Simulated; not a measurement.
**CuF₂, relaxation**

input.yaml:

```yaml
crystal:
  lattice:
    - [4.81416183, 0.0, 0.0]
    - [0.0, 4.81416183, 0.0]
    - [0.0, 0.0, 3.16459735]
  atoms:
    - { symbol: Cu, position: [0.0, 0.0, 0.0], spin: 1.0 }
    - { symbol: Cu, position: [0.5, 0.5, 0.5], spin: 1.0 }
    - { symbol: F, position: [0.304, 0.304, 0.0] }
    - { symbol: F, position: [0.696, 0.696, 0.0] }
    - { symbol: F, position: [0.804, 0.196, 0.5] }
    - { symbol: F, position: [0.196, 0.804, 0.5] }
kpoints:
  mp_grid: { grid: [5, 5, 7], shift: [0, 0, 0] }
magnetization:
  spin_polarized: true
scf:
  occupations: { method: fermi_dirac, width: 0.0534 }
  lower_state_search: "off"
hamiltonian:
  pseudopotentials: { kind: paw }
  xc: pbe
basis:
  ecutwfc: 420
  fft_grid_basis: typed
relax:
  max_steps: 80
output:
  forces: true
  stress: true
  eigenvalues: true
  bader: true
  populations: true
  elf: true
  write_potential: true
  volumetric_format: npy
  dos:
    e_range: [-12, 8]
    de: 0.05
    projected: { site_lists: { Cu: [Cu], F: [F] } }
  write_density: true
checkpoint:
  read: saved_state
```

Launch command:

```bash
dft run input.yaml --threads 2 --pin off --max-ram 4096MiB --backend cpu --events-out ev --progress --plain --runs-dir out
```

Origin of the cell: a known structure type with other elements, at an estimated volume, so it need not be a known compound.

The saved state is a converged single point of the same cell, with its larger moments on Cu1 up, Cu2 up.

Output (shortened):

```
Warning: output.stress: scf.convergence.dr2_threshold = 1e-7 eV (the SCF's general default) is looser than the 6e-10 eV advised for a printed stress (1e-10 eV for each atom of the cell: 6). W […]
Pseudopotentials: kind: paw
Pseudopotential: Cu, paw, valence charge 19, recommended cutoff 420 eV (normal), Cu.paw
Pseudopotential: F, paw, valence charge 7, recommended cutoff 420 eV (normal), F.paw
Functional definition: PBE
  exchange = pbe_x(kappa = kappa, mu = beta*pi^2/3)
  correlation = pbe_c(beta = beta)
Crystal: 6 atoms, lattice volume = 73.343 Å³
Basis set: ecut = 420 eV, 1431 PW (Γ), exchange–correlation on 72×72×48 points (8 copies of the dense FFT grid, shifted against one another)
Bands: 41, of which v1, the nominal top of the filled ones, is band 33 counted from 1 (32 counted from 0)
Symmetry: 16 space group operations
[… 9 lines left out …]
Starting moments: Σ|m| = 2 μB on 2 of 6 sites; this step starts from the density that it was given
Functional: x = pbe(κ = 0.804, μ = 0.219515), c = pbe(β = 0.066725)
SCF iter   1: F=—  HF=-16481.394158 eV  Δρ=1.15e-2  dr2=1.32e-2  dr2_m=1.07e-2  M=2.000 μB ∫|m|=2.087 μB
SCF iter   2: F=—  HF=-16481.510795 eV  Δρ=6.30e-3  dr2=6.63e-3  dr2_m=7.71e-5  M=2.000 μB ∫|m|=2.068 μB
SCF iter   3: F=—  HF=-16481.654086 eV  Δρ=1.71e-3  dr2=1.52e-3  dr2_m=4.04e-5  M=2.000 μB ∫|m|=2.067 μB
SCF iter   4: F=—  HF=-16481.665761 eV  Δρ=3.39e-4  dr2=1.41e-4  dr2_m=6.81e-7  M=2.000 μB ∫|m|=2.067 μB
SCF iter   5: F=—  HF=-16481.665795 eV  Δρ=1.38e-4  dr2=1.08e-5  dr2_m=3.47e-7  M=2.000 μB ∫|m|=2.067 μB
SCF iter   6: F=—  HF=-16481.663635 eV  Δρ=6.44e-5  dr2=2.43e-6  dr2_m=1.67e-7  M=2.000 μB ∫|m|=2.067 μB
SCF iter   7: F=—  HF=-16481.663647 eV  Δρ=1.58e-5  dr2=2.64e-7  dr2_m=2.79e-8  M=2.000 μB ∫|m|=2.067 μB
SCF iter   8: F=—  HF=-16481.663647 eV  Δρ=7.97e-6  dr2=2.68e-8  dr2_m=8.99e-9  M=2.000 μB ∫|m|=2.067 μB
SCF iter   9: F=—  HF=-16481.663648 eV  Δρ=1.28e-5  dr2=1.72e-7  dr2_m=1.24e-8  M=2.000 μB ∫|m|=2.067 μB
SCF iter  10: F=—  HF=-16481.663648 eV  Δρ=1.18e-5  dr2=1.07e-7  dr2_m=1.51e-8  M=2.000 μB ∫|m|=2.067 μB
SCF iter  11: F=-16481.663648 eV  HF=-16481.663648 eV  Δρ=2.95e-6  dr2=3.38e-9  dr2_m=1.97e-9  M=2.000 μB ∫|m|=2.067 μB
relax step   1: F+E_penalty+E_count = -16481.663648 eV  Δ(F+E_penalty+E_count) = +0.000e0 eV  max|allowed force component| = 8.688e-2 eV/Å  Δτ_max = 0.0000 Å  (11 SCF iters, accepted)
relax step   2: F+E_penalty+E_count = -16481.665516 eV  Δ(F+E_penalty+E_count) = -1.868e-3 eV  max|allowed force component| = 8.005e-2 eV/Å  Δτ_max = 0.0040 Å  (5 SCF iters, dr2 threshold 4.72e-7 eV, accepted)
relax step   3: F+E_penalty+E_count = -16481.673292 eV  Δ(F+E_penalty+E_count) = -7.777e-3 eV  max|allowed force component| = 3.067e-2 eV/Å  Δτ_max = 0.0459 Å  (9 SCF iters, dr2 threshold 4.01e-7 eV, accepted)
relax step   4: F+E_penalty+E_count = -16481.674179 eV  Δ(F+E_penalty+E_count) = -8.868e-4 eV  max|allowed force component| = 6.025e-4 eV/Å  Δτ_max = 0.0102 Å  (7 SCF iters, dr2 threshold 1.38e-7 eV, accepted)
relax step   5: F+E_penalty+E_count = -16481.674179 eV  Δ(F+E_penalty+E_count) = -1.717e-9 eV  max|allowed force component| = 6.061e-4 eV/Å  Δτ_max = 0.0000 Å  (2 SCF iters, accepted)
SCF 5 converged in 2 iterations: F = -16481.674179 eV  dr2 = 2.00e-9
SCF converged after 2 iterations
Magnetization: 2.0000 μB (34.0000 up, 32.0000 down)
Absolute magnetization: 2.0641 μB (∫|ρ↑−ρ↓|, with the PAW one-centre terms)
Spin contamination: 0.0018 ħ² per cell (⟨S²⟩ above its minimum at these occupations)
Per-site moments (μB) at R_I (Å): [(0.731804, 0.843363), (0.731804, 0.843363), (0.134215, 0.843363), (0.134215, 0.843363), (0.134215, 0.843363), (0.134215, 0.843363)]
Free energy (F): -16481.674179 eV
Harris-Foulkes:  -16481.674179 eV  (|F-HF|=1.36e-9)
Internal energy: -16481.653781 eV  (E = F + TS)
E sigma→0 (E₀):  -16481.663980 eV
Entropy (-TS):   -0.020398 eV (-3.400 meV/atom)
Fermi energy:    5.461259 eV
--- Per-component energies (eV) ---
  E_band       = -1233.538461
  E_kinetic    = 1409.354802
  E_local      = -12944.424664  (includes V_loc(G=0)·N_el)
  E_nonlocal   = 1081.251314
  E_hartree    = 5509.204557
  E_xc         = -490.809251
  E_vxc        = -630.096724  (∫ρ·V_xc dr)
  E_paw        = -4128.575243  (= ΣΔE_a)
  E_vpaw       = -1168.040368  (= ΣTr[D̂ρ^β])
  E_aug_tail   = 0.008694  (compensation charges beyond the density's cutoff)
  E_ewald      = -6917.663989
  E_smearing   = -0.020398  (= −TS)
  Σ components = -16481.674179   (vs F -16481.674179, Δ=0.00e0)
--- Forces (eV/Å), atoms counted from 1 ---
  atom   1  Cu     0.000000    -0.000000     0.000000
  atom   2  Cu     0.000000    -0.000000    -0.000000
  atom   3  F     -0.000606    -0.000606     0.000000
  atom   4  F      0.000606     0.000606    -0.000000
  atom   5  F     -0.000606     0.000606     0.000000
  atom   6  F      0.000606    -0.000606    -0.000000
  max |Σ_I F_I| component: 0.0 eV/Å
--- Stress (GPa, compression-positive) ---
       -1.933649       0.000000      -0.000000
        0.000000      -1.933649       0.000000
       -0.000000       0.000000      -4.045851
  P = ⅓ Tr σ = -2.6377 GPa (-26.377 kbar)
--- Relaxed structure (5 steps of the walk, 5 accepted, 0 SCFs on fresh bases) ---
  F+E_penalty+E_count = -16481.674179 eV   max|allowed force component| = 6.061e-4 eV/Å
  atoms:
    - { symbol: Cu, position: [-2.552e-19, 4.654e-19, 0.0] }
    - { symbol: Cu, position: [0.500000, 0.500000, 0.5] }
    - { symbol: F, position: [0.309826, 0.309826, 0.0] }
    - { symbol: F, position: [0.690174, 0.690174, 0.0] }
    - { symbol: F, position: [0.809826, 0.190174, 0.5] }
    - { symbol: F, position: [0.190174, 0.809826, 0.5] }
--- Löwdin populations: 6 sites ---
  site symbol       q [e]    m [muB]
     0     Cu     17.6738     0.6870
     1     Cu     17.6738     0.6870
     2      F      7.5968     0.1533
     3      F      7.5968     0.1533
     4      F      7.5968     0.1533
     5      F      7.5968     0.1533
  spilling = 0.004017 (of n_electrons = 66.000000)
--- Bader charges: 6 sites ---
  site symbol  charge [e]  shift [e]    m [muB]
     0     Cu      1.3400     0.0031     0.7345
     1     Cu      1.3400     0.0031     0.7345
     2      F     -0.6700     0.0016     0.1327
     3      F     -0.6700     0.0016     0.1327
     4      F     -0.6700     0.0016     0.1327
     5      F     -0.6700     0.0016     0.1327
  estimated error of the sums over rays = 1.4e-4 e
```

The starting structure.

Space group P4_2/mnm (No. 136); the run's cell has a = 4.814 Å, b = 4.814 Å, c = 3.165 Å, α = 90.00°, β = 90.00°, γ = 90.00°. Shortest distances: Cu–F 2.07 Å, F–F 2.67 Å, Cu–Cu 3.16 Å.

The relaxed structure.

Space group P4_2/mnm (No. 136); the run's cell has a = 4.814 Å, b = 4.814 Å, c = 3.165 Å, α = 90.00°, β = 90.00°, γ = 90.00°. Shortest distances: Cu–F 2.04 Å, F–F 2.59 Å, Cu–Cu 3.16 Å.

```yaml
Free_energy_lowered_by: 1.8 meV/atom
Final_pressure: -2.64 GPa
Relaxation_steps_listed: 5
Site_moments_at_the_end_small_spheres_which_read_low: Cu1 +0.7, Cu2 +0.7 μB
Total_moment: 2.00 μB
```

Caveats: the SCF threshold is looser than advised for a stress; the relaxation held the start's symmetry, so the end may be a saddle point.

It ran for 67 s on 2 threads of Intel(R) Xeon(R) Platinum 8259CL CPU @ 2.50GHz (Skylake/Cascade Lake), with other jobs on the host, peak memory 0.46 GiB, from a saved density.
